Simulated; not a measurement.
**ZrO2 at a changed volume: Electric field gradients**

The cell is a COD entry, relaxed with PBE at fixed cell and then changed (volume scaled by 1.04, ions relaxed).

Space group Pca2_1 (No. 29); a = 5.3292, b = 5.1347, c = 5.1438 Å.

```
site  Wyckoff  site symmetry       x       y       z
  Zr       4a              1  0.9700  0.7351  0.7487
  O5       4a              1  0.6372  0.9375  0.8981
  O9       4a              1  0.7768  0.4678  0.9972
```

One atom of each set is listed.

All values are calculated (DFT, PBE, plane waves and PAW, scalar-relativistic, 420 eV cutoff, Γ-centred 6×6×6 k-points, Fermi–Dirac smearing 0.02 eV), not measured.

Conventions: |V_zz| ≥ |V_yy| ≥ |V_xx|, η = (V_xx − V_yy)/V_zz, C_Q = eQV_zz/h. ν_Q = 3|C_Q|/[2I(2I − 1)].

⁹¹Zr: I = 5/2, Q = -176.0 mb; 17O: I = 5/2, Q = -25.58 mb. Nuclear quadrupole moments: year-2017 set (Pyykkö).

Problem. Which values are expected at the nuclei?

Solution. 

| site | atoms | first shell | C_Q (MHz) | η | ν_Q (MHz) |
| --- | --- | --- | --- | --- | --- |
| Zr | 4 | 7 O at 2.05–2.32 Å | 19.6 | 0.67 | 2.94 |
| O5 | 4 | 3 Zr at 2.05–2.19 Å; also 1 Zr at 3.23 Å | 1.56 | 0.47 | 0.234 |
| O9 | 4 | 4 Zr at 2.14–2.32 Å | -1.14 | 0.18 | 0.171 |

Without spin–orbit coupling (the program notes it for Zr) the gradients can shift by some per cent, and by up to a factor of two, as the program warns.

The run behind this (12 atoms in its input) took 15 s (wall time) on 4 threads of AMD EPYC 9R45 (Zen 5), with a peak memory of 0.91 GiB. Command: `dft run input.yaml --threads 4 --pin off --max-ram 8192MiB --backend cpu --events-out ev --progress --plain --runs-dir out`. The host was shared, so the time is rough. The program was a development build.
